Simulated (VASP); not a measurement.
# AlAs (Imm2) in VASP: further runs

One crystal, AlAs, is run at these levels: PBE, HSE06, PBE0, LDA; tasks: band structure.

Program: VASP 6.6.1. These are calculated values, not measurements. Logs are shortened: lines on timing, memory, paths and dates and some standing lists are left out, and cuts for length are marked.

## 1. The crystal as given

The structure is orthorhombic, space group Imm2 (No. 44). The conventional cell has a = 4.013 Å, b = 4.152 Å, c = 5.676 Å, α = 90.00°, β = 90.00°, γ = 90.00°. Al (site symmetry mm2) has 4 As at 2.46 to 2.51 Å as nearest neighbours. Around As (site symmetry mm2) lie 4 Al at 2.46 to 2.51 Å.

The cell was built by a generator and isn't the measured one.

## 2. Band structure, PBE

INCAR

```
SYSTEM = AlAs
  ALGO = Normal
  EDIFF = 1E-6
  ENCUT = 520
  GGA = PE
  ISIF = 2
  ISMEAR = 0
  KPAR = 4
  LASPH = .TRUE.
  LCHARG = .FALSE.
  LREAL = .FALSE.
  LWAVE = .FALSE.
  NBANDS = 16
  NELM = 60
  PREC = Accurate
  SIGMA = 0.02
```

KPOINTS

```
k-points
0
G
  8 6 8
  0 0 0
```

POSCAR

```
AlAs                                    
1.0
    4.0133978000      0.0000000000      0.0000000000
    0.0000000000      5.6758016000      0.0000000000
    0.0000000000      0.0000000000      4.1519070557
  Al              As            
     2     2
Direct
     1.0000000000000000    1.0000000000000000    0.0000000000000000
     0.5000000000000000    0.5000000000000000    0.5000000000000000
     0.0000000000000000    0.2500000000000000    0.5000000000000000
     0.5000000000000000    0.7500000000000000    1.0000000000000000
```

KPOINTS_OPT

```
path GXMGZRAZ,XR,MA
15
line-mode
reciprocal
 0.0000000000  0.0000000000  0.0000000000  G
 0.0000000000  0.0000000000 -0.5000000000  X

 0.0000000000  0.0000000000 -0.5000000000  X
-0.5000000000  0.0000000000 -0.5000000000  M

-0.5000000000  0.0000000000 -0.5000000000  M
 0.0000000000  0.0000000000  0.0000000000  G

 0.0000000000  0.0000000000  0.0000000000  G
 0.0000000000 -0.5000000000  0.0000000000  Z

 0.0000000000 -0.5000000000  0.0000000000  Z
 0.0000000000 -0.5000000000 -0.5000000000  R

 0.0000000000 -0.5000000000 -0.5000000000  R
-0.5000000000 -0.5000000000 -0.5000000000  A

-0.5000000000 -0.5000000000 -0.5000000000  A
 0.0000000000 -0.5000000000  0.0000000000  Z

 0.0000000000  0.0000000000 -0.5000000000  X
 0.0000000000 -0.5000000000 -0.5000000000  R

-0.5000000000  0.0000000000 -0.5000000000  M
-0.5000000000 -0.5000000000 -0.5000000000  A
```

Potentials or basis: VASP PAW PBE potentials, release 64 (Al, As).

On the command line:

```
$ cat potpaw_PBE.64/Al/POTCAR potpaw_PBE.64/As/POTCAR > POTCAR
$ mpirun -np 4 vasp_std > vasp.out
```

OUTCAR:

```text
SYSTEM = AlAs
   EDIFF = 1E-6
   ENCUT = 520
   GGA = PE
   ISIF = 2
   ISMEAR = 0
   LASPH = .TRUE.
   LREAL = .FALSE.
   NELM = 60
   PREC = Accurate

 ion  position               nearest neighbor table
   1  0.000  0.000  0.000-   4 2.46   4 2.46   3 2.51   3 2.51
   2  0.500  0.500  0.500-   3 2.46   3 2.46   4 2.51   4 2.51
   3  0.000  0.250  0.500-   2 2.46   2 2.46   1 2.51   1 2.51
   4  0.500  0.750  0.000-   1 2.46   1 2.46   2 2.51   2 2.51

  LATTYP: Found a simple orthorhombic cell.
 ALAT       =     4.0133978000
 B/A-ratio  =     1.0345117186
 C/A-ratio  =     1.4142135624

  Lattice vectors:

 A1 = (  -4.0133978000,   0.0000000000,   0.0000000000)
 A2 = (   0.0000000000,   0.0000000000,   4.1519070557)
 A3 = (   0.0000000000,   5.6758016000,   0.0000000000)

Analysis of symmetry for initial positions (statically):
=====================================================================
 Subroutine PRICEL returns following result:

  LATTYP: Found a body centered orthorhombic cell.
 ALAT       =     4.0133978000
 B/A-ratio  =     1.0345117186
 C/A-ratio  =     1.4142135624

  Lattice vectors:

 A1 = (   2.0066989000,   2.8379008000,   2.0759535278)
 A2 = (  -2.0066989000,   2.8379008000,  -2.0759535278)
 A3 = (  -2.0066989000,  -2.8379008000,   2.0759535278)

   2 primitive cells build up your supercell.

 Routine SETGRP: Setting up the symmetry group for a
 simple orthorhombic supercell.

 Subroutine GETGRP returns: Found  4 space group operations
 (whereof  4 operations were pure point group operations)
 out of a pool of  8 trial point group operations.

The static configuration has the point symmetry C_2v.

Analysis of symmetry for dynamics (positions and initial velocities):
=====================================================================
 Subroutine PRICEL returns following result:

  LATTYP: Found a body centered orthorhombic cell.
 ALAT       =     4.0133978000
 B/A-ratio  =     1.0345117186
 C/A-ratio  =     1.4142135624

  Lattice vectors:

 A1 = (   2.0066989000,   2.8379008000,   2.0759535278)
 A2 = (  -2.0066989000,   2.8379008000,  -2.0759535278)
 A3 = (  -2.0066989000,  -2.8379008000,   2.0759535278)

   2 primitive cells build up your supercell.

 Routine SETGRP: Setting up the symmetry group for a
 simple orthorhombic supercell.

 Subroutine GETGRP returns: Found  4 space group operations
 (whereof  4 operations were pure point group operations)
 out of a pool of  8 trial point group operations.

The dynamic configuration has the point symmetry C_2v.

 Subroutine INISYM returns: Found  4 space group operations
 (whereof  4 operations are pure point group operations),
 and found     2 'primitive' translations

----------------------------------------------------------------------------------------

                                     Primitive cell

  volume of cell :      47.2887

  direct lattice vectors                    reciprocal lattice vectors
     2.006698900  2.837900800  2.075953528     0.000000000  0.176186567  0.240853176
    -2.006698900  2.837900800 -2.075953528    -0.249165433  0.176186567  0.000000000
    -2.006698900 -2.837900800  2.075953528    -0.249165433  0.000000000  0.240853176

  length of vectors
     4.048469399  4.048469399  4.048469399     0.298415748  0.305164086  0.346545329

  position of ions in fractional coordinates (direct lattice)
     0.000000000  0.000000000  0.000000000
     0.750000000  0.250000000  0.500000000

  ion indices of the primitive-cell ions
   primitive index   ion index
                 1           1
                 2           3

----------------------------------------------------------------------------------------

 KPOINTS: k-points

Automatic generation of k-mesh.
 Grid dimensions read from file:
 generate k-points for:    8    6    8

 Generating k-lattice:

  Cartesian coordinates                     Fractional coordinates (reciprocal lattice)
     0.031145679  0.000000000  0.000000000     0.125000000  0.000000000  0.000000000
     0.000000000  0.029364428  0.000000000     0.000000000  0.166666667  0.000000000
     0.000000000  0.000000000  0.030106647     0.000000000  0.000000000  0.125000000

  Length of vectors
     0.031145679  0.029364428  0.030106647

  Shift w.r.t. Gamma in fractional coordinates (k-lattice)
     0.000000000  0.000000000  0.000000000

 Subroutine IBZKPT returns following result:
 ===========================================

 Found    100 irreducible k-points:

 Following reciprocal coordinates:
            Coordinates               Weight
  0.000000  0.000000  0.000000      1.000000
  0.125000  0.000000  0.000000      2.000000
  0.250000  0.000000  0.000000      2.000000
  0.375000  0.000000  0.000000      2.000000
  0.500000  0.000000  0.000000      1.000000
  0.000000  0.166667  0.000000      2.000000
[... 16 lines left out ...]
  0.250000  0.000000  0.125000      4.000000
  0.375000  0.000000  0.125000      4.000000
 [... further k-points ...]
   k-points           NKPTS =    100   k-points in BZ     NKDIM =    100   number of bands    NBANDS=     16
   number of dos      NEDOS =    301   number of ions     NIONS =      4
   total plane-waves  NPLWV =  40320
   dimension x,y,z NGX =    30 NGY =   42 NGZ =   32
   dimension x,y,z NGXF=    60 NGYF=   84 NGZF=   64
   ions per type =               2   2
   NGX,Y,Z   is equivalent  to a cutoff of  12.43, 12.30, 12.81 a.u.
   NGXF,Y,Z  is equivalent  to a cutoff of  24.85, 24.60, 25.63 a.u.
 SYSTEM =  AlAs
   PREC   = accura    normal or accurate (medium, high low for compatibility)
   ISTART =      0    job   : 0-new  1-cont  2-samecut
   ICHARG =      2    charge: 1-file 2-atom 10-const
   ISPIN  =      1    spin polarized calculation?
   LNONCOLLINEAR =      F non collinear calculations
   LSORBIT =      F    spin-orbit coupling
   LASPH  =      T    aspherical Exc in radial PAW
   ENCUT  =  520.0 eV  38.22 Ry    6.18 a.u.   7.46 10.55  7.72*2*pi/ulx,y,z
   NELM   =     60;   NELMIN=  2; NELMDL= -5     # of ELM steps
   EDIFF  = 0.1E-05   stopping-criterion for ELM
   LREAL  =      F    real-space projection
   EDIFFG = 0.1E-04   stopping-criterion for IOM
   NSW    =      0    number of steps for IOM
   IBRION =     -1    ionic relax: 0-MD 1-quasi-New 2-CG
   NFREE  =      0    steps in history (QN), initial steepest desc. (CG)
   ISIF   =      2    stress and relaxation
   ISYM   =      2    0-nonsym 1-usesym 2-fastsym
   POTIM  = 0.5000    time-step for ionic-motion
   TEBEG  =    0.0;   TEEND  =   0.0 temperature during run
   PSTRESS=    0.0 pullay stress
   NELECT =      16.0000    total number of electrons
   NUPDOWN=      -1.0000    fix difference up-down
   EMIN   =  10.00;   EMAX   =-10.00  energy-range for DOS
   EFERMI =   0.00;   METHOD = LEGACY
   ISMEAR =     0;   SIGMA  =   0.02  broadening in eV -4-tet -1-fermi 0-gaus
   EFERMI_NEDOS =   21; number of points for ismear=-14 and -15
   IALGO  =     38    algorithm
   IMIX   =      4    mixing-type and parameters
     AMIX     =   0.40;   BMIX     =  1.00
     AMIX_MAG =   1.60;   BMIX_MAG =  1.00
  volume/ion in A,a.u.               =      23.64       159.56
  Fermi-wavevector in a.u.,A,eV,Ry     =   0.905425  1.711005 11.153980  0.819794
  Thomas-Fermi vector in A             =   2.028991
   LORBIT       =      0    0 simple, 1 ext, 2 COOP (PROOUT), +10 PAW based schemes
   GGA     = PE    functional components
   LHFCALC =     F    Hartree Fock is set to
   AEXX    =    0.0000 exact exchange contribution
   IVDW    =     0    specifies the selected vdW correction
   LEPSILON=     F    determine dielectric tensor
   LRPA    =     F    only Hartree local field effects (RPA)
 non-spin polarized calculation
 Gauss-broadening in eV      SIGMA  =   0.02
  energy-cutoff  :      520.00
  volume of cell :       94.58
 maximum number of plane-waves:      2566
 NGX is ok and might be reduce to    30
   NGX = 15   NGY = 21   NGZ = 15

 number of electron      16.0000002 magnetization

 Free energy of the ion-electron system (eV)
  ---------------------------------------------------
  ext. energy  EPLUGINS =         0.00000000
  ---------------------------------------------------
  free energy    TOTEN  =       -18.75162492 eV

  energy without entropy =      -18.75162492  energy(sigma->0) =      -18.75162492

 E-fermi :   3.7361     XC(G=0):  -8.8802

 val. band max:        3.5843156745   @ k =   0.0000   0.0000   0.0000
 cond. band min:       4.9568044588   @ k =   0.0000   0.0000   0.0000
 fundamental gap:      1.3724887843
 Fermi energy:         3.7360677991

 k-point     1 :       0.0000    0.0000    0.0000
  band No.  band energies     occupation
      1      -8.0985      2.00000
      2      -6.2338      2.00000
      3      -1.6784      2.00000
      4       1.2435      2.00000
      5       1.5350      2.00000
      6       3.4665      2.00000
[... 8 lines left out ...]
     15      12.1998      0.00000
     16      12.3323      0.00000

 k-point     2 :       0.1250    0.0000    0.0000
  band No.  band energies     occupation
      1      -7.9972      2.00000
      2      -6.2230      2.00000
      3      -1.6092      2.00000
      4       0.9968      2.00000
      5       1.3407      2.00000
      6       2.5567      2.00000
[... 8 lines left out ...]
     15      11.5829      0.00000
     16      12.2581      0.00000

 k-point     3 :       0.2500    0.0000    0.0000
  band No.  band energies     occupation
      1      -7.7064      2.00000
      2      -6.2411      2.00000
      3      -1.4669      2.00000
      4       0.3149      2.00000
      5       1.1180      2.00000
      6       1.6210      2.00000
[... 8 lines left out ...]
     15      10.7651      0.00000
     16      11.4317      0.00000
[... 362 lines left out ...]
 k-point    23 :       0.2500    0.0000    0.1250
  band No.  band energies     occupation
      1      -7.6194      2.00000
      2      -6.2280      2.00000
      3      -1.4429      2.00000
      4       0.3932      2.00000
      5       0.9479      2.00000
      6       1.2213      2.00000
[... 8 lines left out ...]
     15      10.0755      0.00000
     16      10.7065      0.00000

 k-point    24 :       0.3750    0.0000    0.1250
  band No.  band energies     occupation
      1      -7.1922      2.00000
      2      -6.3711      2.00000
      3      -1.3553      2.00000
      4      -0.1998      2.00000
      5       0.3939      2.00000
      6       1.6515      2.00000
[... 8 lines left out ...]
     15       9.8410      0.00000
     16      11.3633      0.00000

 [... further k-points ...]

------------------------ aborting loop because EDIFF is reached ----------------------------------------

  FORCE on cell =-STRESS in cart. coord.  units (eV):
  Direction    XX          YY          ZZ          XY          YZ          ZX
  --------------------------------------------------------------------------------------
  -------------------------------------------------------------------------------------
  Total        1.1215825      0.2380959     -1.6518889      0.0000000      0.0000000      0.0000000
  in kB       19.0000510      4.0334389    -27.9836513      0.0000000      0.0000000      0.0000000
  external PRESSURE =      -1.6500538 kB  Pullay stress =       0.0000000 kB

 VOLUME and BASIS-vectors are now :
 -----------------------------------------------------------------------------
  energy-cutoff  :      520.00
  volume of cell :       94.58
      direct lattice vectors                 reciprocal lattice vectors
     4.013397800  0.000000000  0.000000000     0.249165433  0.000000000  0.000000000
     0.000000000  5.675801600  0.000000000     0.000000000  0.176186567  0.000000000
     0.000000000  0.000000000  4.151907056     0.000000000  0.000000000  0.240853176

 POSITION                                       TOTAL-FORCE (eV/Angst)
 -----------------------------------------------------------------------------------
      0.00000      0.00000      0.00000         0.000000      0.236949     -0.000000
      2.00670      2.83790      2.07595        -0.000000      0.236949     -0.000000
      0.00000      1.41895      2.07595         0.000000     -0.236949     -0.000000
      2.00670      4.25685      0.00000         0.000000     -0.236949      0.000000
 -----------------------------------------------------------------------------------
    total drift:                                0.000000     -0.000092      0.000000

  FREE ENERGIE OF THE ION-ELECTRON SYSTEM (eV)
  ---------------------------------------------------
  free  energy   TOTEN  =       -18.7516249205 eV

  energy  without entropy=      -18.7516249205  energy(sigma->0) =      -18.75162492
```

It took 24 s on 4 MPI ranks of Intel Xeon 6975P-C (Granite Rapids), shared host; peak memory 0.35 GiB.

What came out:

| Property | Result |
| --- | --- |
| Free energy | -18.7516 eV |
| Pressure | -0.2 GPa |
| Largest force | 0.237 eV/Å |
| Band gap on the k mesh | 1.37 eV |
| Band gap along the path | 1.37 eV |

Forces in eV/Å, atoms in the order of the input:
```
Al   0.000  0.237  0.000
Al   0.000  0.237  0.000
As   0.000 -0.237  0.000
As   0.000 -0.237  0.000
```

Levels at the corners of the path, in eV from the valence-band top:
```csv
point,band 5,band 6,band 7,band 8,band 9,band 10,band 11,band 12
Γ,-2.05,-0.12,-0.02,0.00,1.37,1.66,2.19,3.97
X,-2.76,-2.76,-0.91,-0.91,3.32,3.32,5.78,5.78
X,-2.76,-2.76,-0.91,-0.91,3.32,3.32,5.78,5.78
M,-2.09,-2.09,-2.09,-2.09,1.49,1.49,2.30,2.30
M,-2.09,-2.09,-2.09,-2.09,1.49,1.49,2.30,2.30
Γ,-2.05,-0.12,-0.02,0.00,1.37,1.66,2.19,3.97
Γ,-2.05,-0.12,-0.02,0.00,1.37,1.66,2.19,3.97
Z,-1.50,-1.50,-1.26,-1.26,2.46,2.46,3.65,3.65
Z,-1.50,-1.50,-1.26,-1.26,2.46,2.46,3.65,3.65
R,-0.84,-0.84,-0.71,-0.71,2.07,2.07,4.60,4.60
R,-0.84,-0.84,-0.71,-0.71,2.07,2.07,4.60,4.60
A,-3.06,-3.06,-2.73,-2.73,4.37,4.37,5.49,5.49
A,-3.06,-3.06,-2.73,-2.73,4.37,4.37,5.49,5.49
Z,-1.50,-1.50,-1.26,-1.26,2.46,2.46,3.65,3.65
X,-2.76,-2.76,-0.91,-0.91,3.32,3.32,5.78,5.78
R,-0.84,-0.84,-0.71,-0.71,2.07,2.07,4.60,4.60
M,-2.09,-2.09,-2.09,-2.09,1.49,1.49,2.30,2.30
A,-3.06,-3.06,-2.73,-2.73,4.37,4.37,5.49,5.49
```

## 3. Band structure, PBE, non-collinear spin, zero start, spin-orbit coupling

Edit INCAR of step 2 so:

```diff
@@ -5,2 +5,3 @@
   GGA = PE
+  GGA_COMPAT = .FALSE.
   ISIF = 2
@@ -10,5 +11,8 @@
   LCHARG = .FALSE.
+  LORBIT = 11
   LREAL = .FALSE.
+  LSORBIT = .TRUE.
   LWAVE = .FALSE.
-  NBANDS = 16
+  MAGMOM = 0 0 0 0 0 0 0 0 0 0 0 0
+  NBANDS = 30
   NELM = 60
```

KPOINTS is that of step 2.

POSCAR is that of step 2.

KPOINTS_OPT is that of step 2.

Potentials or basis: VASP PAW PBE potentials, release 64 (Al, As).

On the command line:

```
$ cat potpaw_PBE.64/Al/POTCAR potpaw_PBE.64/As/POTCAR > POTCAR
$ mpirun -np 4 vasp_ncl > vasp.out
```

Wall time 2.8 min (4 MPI ranks of Intel Xeon 6975P-C (Granite Rapids), shared host); peak memory 1.1 GiB.

Results (log left out):

```yaml
Free_energy: -18.7745 eV
Pressure: -0.2 GPa
Largest_force: 0.237 eV/Å
Net_moment: 0.00 μB per cell
Valence_electrons_inside_the_program's_atomic_spheres: Al 0.76; As 2.87
```

Forces in eV/Å, atoms in the order of the input:
```
Al   0.000  0.237  0.000
Al   0.000  0.237  0.000
As   0.000 -0.237  0.000
As   0.000 -0.237  0.000
```

Stress tensor (GPa, compression positive):
```
 1.89  0.00  0.00
 0.00  0.40  0.00
 0.00  0.00 -2.81
```

Moments on the atoms (μB; x, y, z):
```
Al  0.00 0.00 0.00
Al  0.00 0.00 0.00
As  0.00 0.00 0.00
As  0.00 0.00 0.00
```

(Continued in part 2 of 3.)
